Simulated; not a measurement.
# Notes on Th

```yaml
crystal:
  lattice:
    - [2.13093, 3.69088, 0.00000]
    - [-2.13093, 3.69088, 0.00000]
    - [0.00000, 0.00000, 6.98173]
  atoms:
    - { symbol: Th, position: [0.33333, 0.33333, 0.25000] }
    - { symbol: Th, position: [0.66667, 0.66667, 0.75000] }
```

The numbers come from plane-wave PAW DFT: PBE, no spin polarisation, 420 eV, 9×9×5 Γ-centred k points, cold occupations (width 0.2846 eV). Nothing was relaxed.

(1) What happens at the Fermi level?

(2) What do density and ELF say about some of the short contacts?

(3) What does the stress say?

Origin: a known structure type with other elements, at an estimated volume, so it need not be a known compound. Caveats: many states at the Fermi level without spin polarisation, so a magnetic state may lie lower; wide smearing.

## Answers

(1) It is a metal, with about 5.8 states/eV a cell as the mean within 0.25 eV of the Fermi level, mostly Th d (66 %) and Th f (26 %).

(2) Th–Th at 4.26 Å: least valence density 0.07 e/Å³ and ELF 0.24 there. These are pseudo-fields; inside the PAW spheres they differ from the all-electron ones.

(3) The pressure is -12.3 GPa (compression positive), so with the atoms held at these fractions the cell would first shrink.

Run time: the run behind this (2 atoms in its input) took 12 s of wall time on one thread (processor not recorded). The program was a development build.
